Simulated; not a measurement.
Theory: DFT PBE, scalar-relativistic, plane waves, PAW. All cells share a 420 eV cutoff and Γ-centred k meshes spaced at most about 0.3 Å⁻¹ (about 0.25 or finer for metals, 2π included). No spin polarisation in the final relaxations.

Temperature and zero-point effects are left out.

Two relaxed structures of InGaP₂:

A. Space group P4/mmm (No. 123), tetragonal, a = 3.804 Å, c = 5.362 Å. In is surrounded by 6 P at 2.68–2.69 Å; around Ga lie 6 P at 2.68–2.69 Å; P on its first site is surrounded by 2 In at 2.68 Å and 4 Ga at 2.69 Å; P on its second site is surrounded by 2 Ga at 2.68 Å and 4 In at 2.69 Å.

B. Space group P-4m2 (No. 115), tetragonal, a = 4.042 Å, c = 5.766 Å. Around In lie 4 P at 2.55 Å; around Ga lie 4 P at 2.41 Å; P is surrounded by 2 Ga at 2.41 Å and 2 In at 2.55 Å.

Problem. Which is lower in energy, and by how much?

Solution. B is lower, by 0.35 eV/atom. A has In and Ga ordered on rock salt sites, space group P4/mmm (No. 123), 19.4 Å³/atom and no gap on its mesh; B has In and Ga ordered on zinc blende sites, space group P-4m2 (No. 115), 23.6 Å³/atom and a gap of 0.76 eV. Counting P atoms around Ga and In (those within 1.25 times the shortest such distance or 1.15 times the sum of covalent radii), A has In 6, Ga 6 and B has In 4, Ga 4. The lower one is the more open, so pressure narrows the difference. Both come from invented guesses.

Kohn–Sham gaps at this level usually fall short of measured ones. Cells relaxed within their symmetry can be saddle points.

Run times: of two of the runs behind this (PBE cell relaxation; inputs of 4 atoms), the shorter needed 44 s of wall time and the longer 93 s, on one thread of AMD EPYC 7R43 (Zen 3). Launch command: `dft run input.yaml --threads 1 --pin off --max-ram 2560MiB --backend cpu --events-out ev --progress --plain --runs-dir out`. The hosts were shared with other jobs. The program was a development build.
